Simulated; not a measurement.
# NaTaO3 (perovskite): the equilibrium volume

Aim: the volume at which the pressure of NaTaO3 (perovskite) vanishes.

Method: DFT PBE, scalar-relativistic, plane waves, PAW.

### 1 The structure to begin with

It takes space group Pm-3m (No. 221, cubic). Conventional cell: a = 3.954 Å, b = 3.954 Å, c = 3.954 Å, α = 90.00°, β = 90.00°, γ = 90.00°. Na (site symmetry m-3m) has 12 O at 2.80 Å as nearest neighbours. Around Ta (site symmetry m-3m) lie 6 O at 1.98 Å. O (site symmetry 4/mmm) is surrounded by 2 Ta at 1.98 Å and 4 Na at 2.80 Å.

Coordinates:

```xyz
5
Lattice="3.9539 0.0000 0.0000 0.0000 3.9539 0.0000 0.0000 0.0000 3.9539" Properties=species:S:1:pos:R:3 pbc="T T T"
Na    0.0000    0.0000    0.0000
Ta    1.9770    1.9770    1.9770
O     0.0000    1.9770    1.9770
O     1.9770    1.9770    0.0000
O     1.9770    0.0000    1.9770
```

### 2 The first run

input.yaml

```yaml
crystal:
  lattice:
    - [3.9539488089, 0.0, 0.0]
    - [0.0, 3.9539488089, 0.0]
    - [0.0, 0.0, 3.9539488089]
  atoms:
    - { symbol: Na, position: [0.0, 0.0, 0.0] }
    - { symbol: Ta, position: [0.5, 0.5, 0.5] }
    - { symbol: O, position: [0.0, 0.5, 0.5] }
    - { symbol: O, position: [0.5, 0.5, 0.0] }
    - { symbol: O, position: [0.5, 0.0, 0.5] }
basis:
  ecutwfc: 420
  ecutrho_ratio: 4
kpoints:
  mp_grid: { grid: [6, 6, 6] }
hamiltonian:
  xc: pbe
scf:
  occupations: { method: gaussian, width: 0.05 }
output:
  forces: true
  stress: true
  eigenvalues: true
```

Launch:

```
> dft run input.yaml --threads 8 --pin off --max-ram 12288MiB --backend cpu --events-out ev --progress --plain --runs-dir out
```

Log (excerpt; [...] marks lines left out):

```text
Warning: RAYON_NUM_THREADS=8 ignored (pool sized by the plan → 8); use --threads N
[...]
Pseudopotentials: kind: paw
Pseudopotential: Na, paw, valence charge 9, recommended cutoff 420 eV (normal), Na.paw
Pseudopotential: Ta, paw, valence charge 13, recommended cutoff 420 eV (normal), Ta.paw
Pseudopotential: O, paw, valence charge 6, recommended cutoff 420 eV (normal), O.paw
Functional definition: PBE
[...]
Crystal: 5 atoms, lattice volume = 61.815 Å³
Basis set: ecut = 420 eV, 1213 PW (Γ), exchange–correlation on 54×54×54 points (8 copies of the dense FFT grid, shifted against one another)
Bands: 25, of which v1, the nominal top of the filled ones, is band 20 counted from 1 (19 counted from 0)
Symmetry: 48 space group operations
Space group: Pm-3m (ITA 221), of the structure as read, at distance tolerance 4.0e-5 Å
k-points: 20 of 216
[...]
SCF iter   1: F=—  HF=-13126.720286 eV  |F-HF|=—  |Δ(HF+E_count)|=         —  Δρ=1.15e-3  dr2=6.27e-4  ethr=1.77e-3  ⟨swp⟩=6.0  Hψ=2261  notcnv=0
[...]
SCF iter   6: F=-13126.722028 eV  HF=-13126.722028 eV  |F-HF|=2.56e-9  |Δ(HF+E_count)|=   1.92e-7  Δρ=3.04e-6  dr2=2.82e-9  ethr=2.50e-10  ⟨swp⟩=7.0  Hψ=1823  notcnv=0
[...]
SCF converged after 6 iterations
Free energy (F): -13126.722028 eV
[...]
E sigma→0 (E₀):  -13126.722028 eV
Fermi energy:    8.782349 eV
[...]
--- Forces (eV/Å), atoms counted from 1 ---
  atom   1  Na    -0.00000000     0.00000000     0.00000000
  atom   2  Ta     0.00000000     0.00000000    -0.00000000
  atom   3  O      0.00000000    -0.00000000     0.00000000
  atom   4  O      0.00000000    -0.00000000    -0.00000000
  atom   5  O      0.00000000    -0.00000000     0.00000000
[...]
--- Stress (GPa, compression-positive) ---
        3.512226       0.000000      -0.000000
        0.000000       3.512226       0.000000
       -0.000000       0.000000       3.512226
  P = ⅓ Tr σ = 3.5122 GPa (35.122 kbar)
--- Band table (eV; the first three rows and the last of 20) ---
  k-point 0: bands = ["-59.8000", "-42.4591", "-26.3529", "-26.3529", "-26.3529", "-14.3703", "-14.3703", "-14.3703", "-10.1294", "-9.3409", "-9.3409", "4.9186", "4.9186", "4.9186", "6.5309", "6.5309", "6.5309", "6.8744", "6.8744", "6.8744", "9.9667", "9.9667", "9.9667", "12.3696", "14.6947"]
[...]
```

It took 1.2 s on 8 threads of an x86-64 CPU, shared host; peak memory 0.41 GiB.

Read off: volume 12.363 Å³/atom, pressure 3.51 GPa, gap on the mesh 2.37 eV.

### 3 Next volume: 12.652 Å³/atom

Changes to input.yaml since step 2:

```diff
@@ -2,5 +2,5 @@
   lattice:
-    - [3.9539488089, 0.0, 0.0]
-    - [0.0, 3.9539488089, 0.0]
-    - [0.0, 0.0, 3.9539488089]
+    - [3.9845713865, 0.0, 0.0]
+    - [0.0, 3.9845713865, 0.0]
+    - [0.0, 0.0, 3.9845713865]
   atoms:
```

Launch:

```
> dft run input.yaml --threads 8 --pin off --max-ram 12288MiB --backend cpu --events-out ev --progress --plain --runs-dir out
```

Log (excerpt; [...] marks lines left out):

```text
Warning: RAYON_NUM_THREADS=8 ignored (pool sized by the plan → 8); use --threads N
[...]
[... 5 set-up lines as earlier in the session ...]
[...]
Crystal: 5 atoms, lattice volume = 63.262 Å³
Basis set: ecut = 420 eV, 1237 PW (Γ), exchange–correlation on 54×54×54 points (8 copies of the dense FFT grid, shifted against one another)
Bands: 25, of which v1, the nominal top of the filled ones, is band 20 counted from 1 (19 counted from 0)
[... 2 set-up lines as earlier in the session ...]
k-points: 20 of 216
[...]
SCF iter   1: F=—  HF=-13126.730749 eV  |F-HF|=—  |Δ(HF+E_count)|=         —  Δρ=1.08e-3  dr2=4.59e-4  ethr=1.77e-3  ⟨swp⟩=6.0  Hψ=2263  notcnv=0
[...]
SCF iter   6: F=-13126.732553 eV  HF=-13126.732553 eV  |F-HF|=1.69e-9  |Δ(HF+E_count)|=   2.91e-7  Δρ=2.48e-6  dr2=2.17e-9  ethr=2.48e-10  ⟨swp⟩=5.0  Hψ=2087  notcnv=0
[...]
SCF converged after 6 iterations
Free energy (F): -13126.732553 eV
[...]
E sigma→0 (E₀):  -13126.732553 eV
Fermi energy:    8.462378 eV
[...]
--- Forces (eV/Å), atoms counted from 1 ---
  atom   1  Na    -0.00000000     0.00000000     0.00000000
  atom   2  Ta     0.00000000    -0.00000000     0.00000000
  atom   3  O      0.00000000     0.00000000    -0.00000000
  atom   4  O      0.00000000    -0.00000000     0.00000000
  atom   5  O     -0.00000000    -0.00000000    -0.00000000
[...]
--- Stress (GPa, compression-positive) ---
       -1.101843       0.000000      -0.000000
       -0.000000      -1.101843       0.000000
       -0.000000       0.000000      -1.101843
  P = ⅓ Tr σ = -1.1018 GPa (-11.018 kbar)
--- Band table (eV; the first three rows and the last of 20) ---
[... band rows left out ...]
[...]
```

It took 1.3 s on 8 threads of an x86-64 CPU, shared host; peak memory 0.41 GiB.

This gives: volume 12.652 Å³/atom, pressure -1.10 GPa, mesh gap 2.31 eV.

### 4 Stepping to 12.580 Å³/atom

Changes to input.yaml since step 3:

```diff
@@ -2,5 +2,5 @@
   lattice:
-    - [3.9845713865, 0.0, 0.0]
-    - [0.0, 3.9845713865, 0.0]
-    - [0.0, 0.0, 3.9845713865]
+    - [3.9769415139, 0.0, 0.0]
+    - [0.0, 3.9769415139, 0.0]
+    - [0.0, 0.0, 3.9769415139]
   atoms:
```

Launch:

```
> dft run input.yaml --threads 8 --pin off --max-ram 12288MiB --backend cpu --events-out ev --progress --plain --runs-dir out
```

Log (excerpt; [...] marks lines left out):

```text
Warning: RAYON_NUM_THREADS=8 ignored (pool sized by the plan → 8); use --threads N
[...]
[... 5 set-up lines as earlier in the session ...]
[...]
Crystal: 5 atoms, lattice volume = 62.900 Å³
Basis set: ecut = 420 eV, 1237 PW (Γ), exchange–correlation on 54×54×54 points (8 copies of the dense FFT grid, shifted against one another)
Bands: 25, of which v1, the nominal top of the filled ones, is band 20 counted from 1 (19 counted from 0)
[... 2 set-up lines as earlier in the session ...]
k-points: 20 of 216
[...]
SCF iter   1: F=—  HF=-13126.731907 eV  |F-HF|=—  |Δ(HF+E_count)|=         —  Δρ=1.10e-3  dr2=5.01e-4  ethr=1.77e-3  ⟨swp⟩=6.0  Hψ=2261  notcnv=0
[...]
SCF iter   6: F=-13126.733698 eV  HF=-13126.733698 eV  |F-HF|=1.22e-9  |Δ(HF+E_count)|=   2.76e-7  Δρ=2.68e-6  dr2=2.61e-9  ethr=2.50e-10  ⟨swp⟩=7.0  Hψ=1844  notcnv=0
[...]
SCF converged after 6 iterations
Free energy (F): -13126.733698 eV
[...]
E sigma→0 (E₀):  -13126.733698 eV
Fermi energy:    8.541288 eV
[...]
--- Forces (eV/Å), atoms counted from 1 ---
  atom   1  Na    -0.00000000     0.00000000    -0.00000000
  atom   2  Ta     0.00000000    -0.00000000    -0.00000000
  atom   3  O      0.00000000     0.00000000     0.00000000
  atom   4  O      0.00000000    -0.00000000    -0.00000000
  atom   5  O      0.00000000    -0.00000000    -0.00000000
[...]
--- Stress (GPa, compression-positive) ---
        0.000211       0.000000      -0.000000
        0.000000       0.000211       0.000000
        0.000000       0.000000       0.000211
  P = ⅓ Tr σ = 0.0002 GPa (0.002 kbar)
--- Band table (eV; the first three rows and the last of 20) ---
[... band rows left out ...]
[...]
```

Run time: 1.2 s. Hardware: 8 threads of an x86-64 CPU, shared host; peak memory 0.41 GiB.

This gives: volume 12.580 Å³/atom, pressure 0.00 GPa, mesh gap 2.32 eV.

### 5 The volume search in one table

| step | level | mesh | relaxed | volume (Å³/atom) | pressure (GPa) |
| --- | --- | --- | --- | --- | --- |
| 2 | PBE | 6×6×6 | nothing | 12.363 | 3.51 |
| 3 | PBE | 6×6×6 | nothing | 12.652 | -1.10 |
| 4 | PBE | 6×6×6 | nothing | 12.580 | 0.00 |

The cell before and after:

| cell as typed | before | after | change |
| --- | --- | --- | --- |
| a (Å) | 3.954 | 3.977 | +0.6 % |
| b (Å) | 3.954 | 3.977 | +0.6 % |
| c (Å) | 3.954 | 3.977 | +0.6 % |
| volume (Å³/atom) | 12.363 | 12.580 | +1.8 % |
| shortest distance (Å) | 1.977 | 1.988 | +0.6 % |
| space group | Pm-3m | Pm-3m | same |

### 6 Outcome

| quantity | value |
| --- | --- |
| volume | 12.580 Å³/atom |
| pressure | 0.00 GPa |
| conventional cell | a = 3.977 Å, b = 3.977 Å, c = 3.977 Å, α = 90.00°, β = 90.00°, γ = 90.00° |
| gap on the mesh | 2.32 eV |

In words: From the first run shown, the volume went from 12.36 to 12.58 Å³/atom (+1.8 %) in 3 runs, where the pressure is zero within 0.01 GPa. Spin–orbit coupling is left out, though the cell holds Ta; in elements this heavy it can shift levels and gaps by tenths of an eV.

These are semilocal Kohn-Sham gaps, which aren't the measured quantity. Such gaps usually fall short of the measured ones.
